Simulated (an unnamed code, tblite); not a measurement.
BaF$_{2}$: GFN1-xTB, run from Python

These are simulated results from tblite 0.8.0, not measurements. The cell was built from a prototype and was relaxed with r2SCAN in plane waves (unnamed code). It may be hypothetical. It is a single sheet, repeated along a and b, with vacuum along c. All runs are without spin polarisation.

The sheet's in-plane cell has a = 4.205 Å, b = 4.205 Å (γ = 120.0°), and its outermost atoms lie 1.89 Å apart along the normal. Ba is surrounded by 6 F at 2.60 Å; F is surrounded by 3 Ba at 2.60 Å.

tblite solves periodic systems at the zone centre alone, so the script builds a cluster of 3×3×1 conventional cells (27 atoms), which folds in a coarse mesh of k points.

The script, run.py:

```python
import json
from ase import Atoms
from ase.build import make_supercell
from ase.units import Bohr, GPa, Hartree
from tblite.interface import Calculator

atoms = Atoms(['Ba', 'F', 'F'],
              cell=[[4.205098, 0.0, -0.0], [-2.102549, 3.641722, -0.0], [-0.0, -0.0, 29.830419]],
              scaled_positions=[[0.0, 0.0, 0.301705], [0.333333, 0.666667, 0.333361], [0.666667, 0.333333, 0.27005]],
              pbc=True)
cluster = make_supercell(atoms, [[3, 0, 0], [0, 3, 0], [0, 0, 1]])
calc = Calculator('GFN1-xTB', cluster.numbers, cluster.positions / Bohr, lattice=cluster.cell[:] / Bohr, periodic=cluster.pbc)
calc.set('temperature', 0.02 / Hartree)
calc.set('max-iter', 150)
res = calc.singlepoint()
levels = res.get('orbital-energies') * Hartree
nv = round(res.get('orbital-occupations').sum() / 2)
cells = len(cluster) // len(atoms)
out = {'energy_per_cell': res.get('energy') * Hartree / cells, 'homo': levels[nv - 1], 'lumo': levels[nv],
       'stress': (-res.get('virial') * Hartree / cluster.get_volume() / GPa).tolist(), 'charges': res.get('charges')[:len(atoms)].tolist(), 'electrons': 2 * nv / cells}
json.dump(out, open('results.json', 'w'))
for key, value in out.items():
    print(key, value)
```

Command: `python run.py`.

The log:

```
------------------------------------------------------------
  cycle        total energy    energy error   density error
------------------------------------------------------------
      1     -95.75063725180  -9.5734915E+01   9.1764783E-01
      2      162.1836370358   2.5793427E+02   9.8608037E-01
      3     -50.67813218772  -2.1286177E+02   4.9945634E-01
      4     -72.85085340750  -2.2172721E+01   3.1813056E-01
      5     -89.77139600501  -1.6920543E+01   3.4519018E-01
      6     -82.15040939682   7.6209866E+00   2.5528822E-01
      7     -60.27322071146   2.1877189E+01   4.6835951E-01
      8     -62.51080843777  -2.2375877E+00   4.7369552E-01
      9     -76.44933219820  -1.3938524E+01   4.0987267E-01
     10     -91.78317287512  -1.5333841E+01   2.6811710E-01
     11     -95.67065500432  -3.8874821E+00   3.7513308E-01
     12     -96.89919794557  -1.2285429E+00   2.3999355E-01
     13     -96.65616488236   2.4303306E-01   2.9418374E-01
     14     -98.04951254355  -1.3933477E+00   3.2009435E-01
     15     -98.29701514690  -2.4750260E-01   2.3819694E-01
     16     -1.572443348916   9.6724572E+01   9.2157790E-01
     17      77.38022389881   7.8952667E+01   1.0699697E+00
     18      123.8128248044   4.6432601E+01   1.1629917E+00
     19      156.5103443160   3.2697520E+01   1.2453056E+00
     20      158.9003704814   2.3900262E+00   1.2537337E+00
     21      157.6682853081  -1.2320852E+00   1.2547067E+00
     22      162.5548038435   4.8865185E+00   1.2305951E+00
     23      159.9828892015  -2.5719146E+00   1.2060110E+00
     24      130.4352980677  -2.9547591E+01   1.1447054E+00
     25      114.9287558617  -1.5506542E+01   1.1179487E+00
     26      115.0843558541   1.5559999E-01   1.1188142E+00
     27      107.5567350600  -7.5276208E+00   1.1019947E+00
     28      78.85414007499  -2.8702595E+01   1.0415104E+00
     29      69.46032128398  -9.3938188E+00   9.3418672E-01
     30     -30.72894503087  -1.0018927E+02   5.6870083E-01
     31     -96.66336910756  -6.5934424E+01   1.0800048E-01
     32     -95.85398931956   8.0937979E-01   1.1039482E-01
     33     -96.52104740181  -6.6705808E-01   1.0108313E-01
     34     -97.70598014209  -1.1849327E+00   1.2120203E-01
     35     -98.17689587923  -4.7091574E-01   1.1477718E-01
     36     -98.72165596760  -5.4476009E-01   7.8085607E-02
     37     -99.15525422072  -4.3359825E-01   6.5042619E-02
     38     -99.05023886517   1.0501536E-01   5.9410304E-02
     39     -97.52993713092   1.5203017E+00   1.0693156E-01
     40     -99.15438194443  -1.6244448E+00   6.1899322E-02
     41     -99.04359413151   1.1078781E-01   4.8603586E-02
     42     -96.37045372329   2.6731404E+00   1.1027609E-01
     43     -98.85717787297  -2.4867241E+00   3.5801297E-02
     44     -98.44342859599   4.1374928E-01   6.8013465E-02
     45     -99.19264722918  -7.4921863E-01   1.5399306E-02
     46     -99.19314293971  -4.9571053E-04   1.7212155E-02
     47     -99.18355473449   9.5882052E-03   1.4366140E-02
     48     -99.18846983238  -4.9150979E-03   1.6546650E-02
     49     -99.19329798234  -4.8281500E-03   1.2727434E-02
     50     -99.18740676875   5.8912136E-03   1.0329970E-02
     51     -99.18665190683   7.5486192E-04   9.5804234E-03
     52     -99.18799608783  -1.3441810E-03   7.8186102E-03
     53     -99.18820699402  -2.1090619E-04   7.1475472E-03
     54     -99.18821566654  -8.6725238E-06   6.7959752E-03
     55     -99.19383280881  -5.6171423E-03   4.4204776E-03
     56     -99.19437427400  -5.4146519E-04   3.9870228E-03
     57     -99.19370486853   6.6940547E-04   3.9592587E-03
     58     -99.19357141175   1.3345678E-04   3.6464404E-03
     59     -99.19455395437  -9.8254261E-04   2.5639367E-03
     60     -99.19498774972  -4.3379535E-04   1.5736558E-03
     61     -99.19498016663   7.5830892E-06   1.2257605E-03
     62     -99.19474793810   2.3222853E-04   1.1509391E-03
     63     -99.19476746778  -1.9529685E-05   1.0128985E-03
     64     -99.19486978147  -1.0231369E-04   7.6512986E-04
     65     -99.19495917830  -8.9396827E-05   4.7863689E-04
     66     -99.19497842534  -1.9247040E-05   3.6316748E-04
     67     -99.19500053278  -2.2107444E-05   2.0750630E-04
     68     -99.19500403597  -3.5031924E-06   1.6858343E-04
     69     -99.19500624567  -2.2096996E-06   1.1864973E-04
     70     -99.19500696342  -7.1774193E-07   8.6439617E-05
     71     -99.19500850433  -1.5409112E-06   2.5078675E-05
     72     -99.19500847223   3.2092856E-08   2.8397351E-05
     73     -99.19500820912   2.6311253E-07   3.7948441E-05
     74     -99.19500837272  -1.6359913E-07   2.8773804E-05
     75     -99.19500850348  -1.3075355E-07   1.5415038E-05
------------------------------------------------------------

energy_per_cell -299.91485200871665
homo 7.44282202393754
lumo 8.476423146767171
stress [[-1.2197369190041714, 3.102898873357466e-05, -0.000225177977692972], [3.102898873357482e-05, -1.2197013427127097, 0.00013008733509066344], [-0.00022517797769297204, 0.00013008733509066312, -0.08284546244666911]]
charges [1.1224167946573331, -0.5634455138858026, -0.5634453036630434]
electrons 16.0
```

The cycle table is in hartree for the whole cluster, and the lines after it are in eV (the energy for one cell). The printed stress is in GPa and positive in compression, and the pressure is its mean diagonal, here averaged over the vacuum too.

GFN1-xTB gives a gap of 1.03 eV. On the same cell, plane-wave PBE (unnamed code, 12×12×1 k points and the special points) gives a gap of 6.22 eV and r2SCAN a gap of 7.09 eV; on shared hosts these took about 17 and 39 core-seconds on the 3-atom cell. Spin-orbit coupling, left out in all these runs, can cut or reorder the gap by tenths of an eV, up to about 1 eV with Pb or Bi. xTB was fitted to molecules, so gaps, charges and pressures of solids can be far off, and the gap also depends on the size of the cluster.

xTB was fitted mostly to molecules, and a small cluster samples few k points, so gaps, pressures and kinks along a curve can be far from a solid's.

Spin-orbit coupling is left out.
